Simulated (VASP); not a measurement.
# Settings for PbO: energy to pull the layers apart

PbO, P4/nmm (no. 129), 4 atoms in the cell. VdW-DF2; PAW potentials Pb_d, O (PBE set). VASP 6.6.1.

Wanted: separation energy at the given spacing within 0.2 meV/Å²; stress along the normal within 0.05 GPa.

The series start from Width added to each gap for the separated layers (Å): 8; ENCUT (eV): 520; k spacing (1/Å): 0.4; PREC: Accurate; LASPH: yes; EDIFF (eV): 1e-7; ALGO: Normal. Each series keeps the choices made before it, and each single choice may use up half of a tolerance. Times cover all steps of a run.

## Width added to each gap for the separated layers (Å)

| Width added to each gap for the separated layers (Å) | Separation energy at the given spacing (meV/Å²) | Stress along the normal (GPa) | Time (s) |
|---|---|---|---|
| 3 | 3.81 | 6.820 | 142 |
| 5 | 6.58 | 6.820 | 177 |
| 8 | 7.13 | 6.820 | 234 |
| 12 | 7.20 | 6.820 | 299 |
| 16 (reference) | 7.21 | 6.820 | 397 |

Chosen: 8, the loosest value from which every tighter one stays within half of the tolerance.

## ENCUT (eV)

| ENCUT (eV) | Separation energy at the given spacing (meV/Å²) | Stress along the normal (GPa) | Time (s) |
|---|---|---|---|
| 300 | 6.97 | -14.368 | 102 |
| 350 | 7.38 | -2.112 | 104 |
| 400 | 7.28 | 3.861 | 176 |
| 450 | 7.15 | 6.168 | 190 |
| 520 | 7.13 | 6.820 | 234 |
| 600 | 7.14 | 6.741 | 272 |
| 700 | 7.14 | 6.664 | 409 |
| 800 | 7.15 | 6.761 | 575 |
| 900 | 7.16 | 6.835 | 594 |
| 1000 | 7.16 | 6.848 | 731 |
| 1200 (reference) | 7.16 | 6.845 | 971 |

Chosen: 900.

## k spacing (1/Å)

| k spacing (1/Å) | Separation energy at the given spacing (meV/Å²) | Stress along the normal (GPa) | Time (s) |
|---|---|---|---|
| 0.8 | 14.97 | 6.196 | 495 |
| 0.55 | 8.53 | 6.712 | 514 |
| 0.4 | 7.16 | 6.835 | 594 |
| 0.3 | 7.39 | 6.835 | 619 |
| 0.22 (reference) | 7.40 | 6.819 | 696 |

Chosen: 0.3.

A joint check of all choices isn't shown.

## The input

INCAR:
```
SYSTEM = PbO
  PREC = Accurate
  ENCUT = 900
  EDIFF = 1E-7
  ISMEAR = 0
  SIGMA = 0.02
  LREAL = .FALSE.
  LASPH = .TRUE.
  GGA_COMPAT = .FALSE.
  ALGO = Normal
  NELM = 150
  ISIF = 2
  LWAVE = .FALSE.
  LCHARG = .FALSE.
  GGA = ML
  LUSE_VDW = .TRUE.
  AGGAC = 0.0
  ZAB_VDW = -1.8867
  KPAR = 4
```

KPOINTS.step1:
```
Automatic mesh
0
Gamma
  6 6 5
  0 0 0
```

KPOINTS.step2:
```
Automatic mesh
0
Gamma
  6 6 2
  0 0 0
```

POSCAR.step1:
```
PbO
1.0
    3.9900000000      0.0000000000      0.0000000000
    0.0000000000      3.9900000000      0.0000000000
    0.0000000000      0.0000000000      5.0100000000
Pb O
2 2
Direct
    0.5000000000      0.0000000000      0.7600000000
    0.0000000000      0.5000000000      0.2400000000
    0.5000000000      0.5000000000      0.0000000000
    0.0000000000      0.0000000000      0.0000000000
```

POSCAR.step2:
```
PbO
1.0
    3.9900000000      0.0000000000      0.0000000000
    0.0000000000      3.9900000000      0.0000000000
    0.0000000000      0.0000000000     13.0100000000
Pb O
2 2
Direct
    0.5000000000      0.0000000000      0.9075787860
    0.0000000000      0.5000000000      0.0924212140
    0.5000000000      0.5000000000      0.0000000000
    0.0000000000      0.0000000000      0.0000000000
```

Commands (each step's output is kept before the next begins):
```
cat potpaw_PBE.64/Pb_d/POTCAR potpaw_PBE.64/O/POTCAR > POTCAR
cp KPOINTS.step1 KPOINTS
cp POSCAR.step1 POSCAR
mpirun -np 4 vasp_std > vasp.out
rm WAVECAR CHG
cp KPOINTS.step2 KPOINTS
cp POSCAR.step2 POSCAR
mpirun -np 4 vasp_std > vasp.out
```

The chosen input took VASP 6.6.1 619 s on 4 cores (AMD EPYC 7R13 (Zen 3)), a shared host.

## An input that fails: ENCUT 150

It runs to its end, but against the unchanged starting input it is off by 9.04 meV/Å² in the separation energy at the given spacing, 390.801 GPa in the stress along the normal.

Changes against the starting input:
```
(all steps)
- ENCUT = 520
+ ENCUT = 150
```
